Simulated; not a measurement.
Computed with DFT PBE, scalar-relativistic, plane waves, PAW. All cells share a 420 eV cutoff and Γ-centred k meshes spaced about 0.3 Å⁻¹ or finer (0.25 for metals, 2π included). No spin polarisation. Cell and atoms relax within the symmetry of the start, first on a coarse mesh.

One candidate of a structure search for ZnCd2SeS2 was a cell proposed by chemical analogy (P3m1), with a guessed size:

```yaml
crystal:
  lattice:
    - [3.95600, 0.00000, 0.00000]
    - [-1.97800, 3.42600, 0.00000]
    - [0.00000, 0.00000, 9.69100]
  atoms:
    - { symbol: Zn, position: [0.00000, 0.00000, 0.00000] }
    - { symbol: Cd, position: [0.33333, 0.66667, 0.33333] }
    - { symbol: Cd, position: [0.66667, 0.33333, 0.66667] }
    - { symbol: Se, position: [0.33333, 0.66667, 0.58333] }
    - { symbol: S, position: [0.66667, 0.33333, 0.91667] }
    - { symbol: S, position: [0.00000, 0.00000, 0.25000] }
```

**Question.** What does it relax into?

**Answer.** It goes from P3m1 at 21.9 Å³/atom to P3m1 at 25.2 Å³/atom. Conventional cell: a = 4.127 Å, c = 10.235 Å. Around Zn lie 4 S at 2.35–2.48 Å; around Cd on its first site lie 3 S at 2.55 Å and 1 Se at 2.66 Å; Se has 4 Cd at 2.63–2.66 Å; S on its first site has 3 Zn at 2.48 Å and 1 Cd at 2.55 Å; 2 more sites not described.

```
Zn Cd Se S
1.0
     4.12720    0.00000    0.00000
    -2.06360    3.57426    0.00000
     0.00000    0.00000   10.23494
Zn Cd Se S
1 2 1 2
Direct
  0.00000 0.00000 0.00094
  0.33333 0.66667 0.31853
  0.66667 0.33333 0.68611
  0.33333 0.66667 0.57851
  0.66667 0.33333 0.93554
  0.00000 0.00000 0.23037
```

**Question.** Compare it with the best structure found for ZnCd2SeS2 at this level.

**Answer.** It lies 29 meV/atom above the lowest cell, which is no proven ground state. Space group Imm2 (No. 44), orthorhombic, a = 4.138 Å, b = 12.359 Å, c = 5.888 Å. Zn has 2 S at 2.36 Å and 2 Se at 2.50 Å; Cd is surrounded by 3 S at 2.56–2.57 Å and 1 Se at 2.67 Å; Se has 2 Zn at 2.50 Å and 2 Cd at 2.67 Å; around S lie 1 Zn at 2.36 Å and 3 Cd at 2.56–2.57 Å. Counting S or Se atoms around Cd and Zn (for each partner element, those within 1.25 times its shortest distance or 1.15 times the sum of covalent radii, where it is the nearest in units of that sum or under 1.3), the guess's end and the lowest cell both have Zn 4, Cd 4. The lowest cell has 25.1 Å³/atom and a gap of 1.03 eV on its mesh, against a gap of 0.66 eV for the guess's end.

Kohn–Sham gaps at this level usually fall short of measured ones. The guess's end is held by its symmetry and can be a saddle point. Some types were kept out of the candidates beforehand, so the set may lack a known form.

Run times: 3 of the runs behind this (PBE cell relaxation; inputs of 6 atoms) took 26 s to 2.8 min of wall time each, on one thread of Intel Xeon Platinum 8488C (Sapphire Rapids). Launch command: `dft run input.yaml --threads 1 --pin off --max-ram 2560MiB --backend cpu --events-out ev --progress --plain --runs-dir out`. The hosts were shared, so the times are rough. The program was a development build.
